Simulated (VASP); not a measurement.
Set up this calculation in VASP 6.6.1, as the native input.

```yaml
Task: single point
Functional: PBE
Potentials_or_basis: VASP PAW PBE potentials, release 64 (La, N)
Cutoff: 520 eV
k_mesh: 5 × 5 × 5
Occupations: methfessel-paxton, width 0.025 eV
Spin: no spin polarisation
Dipole_correction: no
Further_INCAR_settings: ALGO = Normal; EDIFF = 1e-07; NBANDS = 15
```

The structure of LaN lies in POSCAR:

```
LaN
1.0
    3.4143230000      0.0000000000      0.0000000000
    0.0000000000      3.4143230000      0.0000000000
    0.0000000000      0.0000000000      3.4143230000
La N
1 1
Direct
    0.5000000000      0.5000000000      0.5000000000
    0.0000000000      0.0000000000      0.0000000000
```

The cell was built by a generator and needn't be a form met in nature.

The input as run:

INCAR

```
  ALGO = Normal
  EDIFF = 1E-7
  ENCUT = 520
  GGA = PE
  ISIF = 2
  ISMEAR = 1
  LASPH = True
  LCHARG = False
  LREAL = False
  LWAVE = False
  NBANDS = 15
  NELM = 60
  PREC = Accurate
  SIGMA = 0.025
```

KPOINTS

```
k-points
0
Gamma
  5 5 5
```

Potentials or basis: VASP PAW PBE potentials, release 64 (La, N).

Launch:

```console
$ cat potpaw_PBE.64/La/POTCAR potpaw_PBE.64/N/POTCAR > POTCAR
$ mpirun -np 1 vasp_std > vasp.out
```

It gave:

| Property | Result |
| --- | --- |
| Pressure | -17.2 GPa |
| Band gap on the k mesh | none (metal or under the smearing width) |

Caveat: the k mesh is coarse (spacing up to 0.37 Å⁻¹), so the values aren't converged; so large a pressure means that the cell lies far from this level's equilibrium, or that cutoff or potentials fall short.

Wall time 18 s on 1 thread of Intel(R) Xeon(R) Platinum 8488C (Sapphire Rapids), with other jobs on the host, peak memory 0.16 GiB.
